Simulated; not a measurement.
## Notes on CrAs

```
CELL_PARAMETERS angstrom
6.25591 0.00000 0.00000
0.00000 5.65139 0.00000
0.00000 0.00000 3.29647
ATOMIC_POSITIONS crystal
Cr 0.16000 0.00000 0.25000
Cr 0.84000 0.00000 0.75000
Cr 0.66000 0.50000 0.75000
Cr 0.34000 0.50000 0.25000
As 0.63000 0.20000 0.25000
As 0.37000 0.80000 0.75000
As 0.13000 0.30000 0.75000
As 0.87000 0.70000 0.25000
```

The numbers come from plane-wave PAW DFT: PBE, no spin polarisation, 420 eV, 6×6×10 Γ-centred k points, gaussian occupations (width 0.1143 eV). Nothing was relaxed.

**Question.** What is the formation energy?

**Answer.** 0.09 eV an atom against the elements' usual phases (free molecules for gases, crystals otherwise, with no correction for O₂ or N₂), so at this geometry it isn't bound against them. Relaxing would lower it.

**Question.** Is the cell too large or too small?

**Answer.** The pressure is 5.6 GPa (compression positive), so with the atoms held at these fractions the cell would first expand; the forces are large, so a full relaxation may end otherwise. The principal stresses 2.5, 6.1, 8.3 GPa differ, so its shape would change too.

**Question.** What happens at the Fermi level?

**Answer.** It is a metal, with about 10 states/eV a cell as the mean within 0.25 eV of the Fermi level, mostly Cr d (89 %).

**Question.** Give the Bader charges.

**Answer.** Bader charges in e: Cr +0.63, As -0.63. In the mean Cr gives up most and As takes most.

Origin: a known structure type with other elements, at an estimated volume, so it need not be a known compound. Caveats: no spin polarisation, so a magnetic state may lie lower; atoms or cell far from equilibrium.

Time and hardware: the run behind this (8 atoms in its input) took 2.1 min on one thread (processor not recorded). The program was a development build.
